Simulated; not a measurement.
## Two states of ScCoF6

```
CELL_PARAMETERS angstrom
5.45939 -0.00222 0.00164
-2.73162 4.72817 -0.00901
-2.72894 1.56873 4.65984
ATOMIC_POSITIONS crystal
Co 0.94959 0.00008 0.01283
Sc 0.49229 0.52321 0.47938
F 0.21394 0.29868 0.23395
F 0.73553 0.66561 0.22314
F 0.34979 0.85555 0.21103
F 0.85158 0.72425 0.77664
F 0.25229 0.31166 0.78534
F 0.57938 0.13448 0.71369
```

Single point with PBE, with U = 4.45 eV and J = 1.0 eV on Co d (all-electron-ortho-atomic projectors). Cutoff 420 eV, PAW datasets, 4×4×4 (shifted by 0, 0.5, 0.5 steps) k mesh, fermi-dirac filling (width 0.1 eV).

State A: no moments (no spin polarisation). State B: Co1 up (collinear spin).

Which state is lower, and how do they differ?

State B is lower by 194.2 meV an atom at zero smearing.

```csv
state,free energy (meV/atom),largest moment in a small sphere (μB),net moment (μB/cell),gap on mesh (eV),pressure (GPa),largest force (eV/Å)
A,194.0,0.00,0.00,1.11,-5.3,4.49
B,0.0,2.94,4.00,1.02,-2.0,3.42
```

Origin: a cell with some sites substituted, so it need not be a known compound. Caveats: an odd or shifted mesh can miss the band edges, so this level's true gap may be smaller; atoms or cell far from equilibrium; gaps of Fe, Co and Ni magnets come out low on these datasets.

Cost: of two timed runs behind this (inputs of 8 atoms), the shorter took 28 s of wall time and the longer 60 s, on one thread of Arm Neoverse V2. Launch command: `dft run input.yaml --threads 1 --pin off --max-ram 2560MiB --backend cpu --events-out ev --progress --plain --runs-dir out`. The hosts were shared, and the program was a development build.
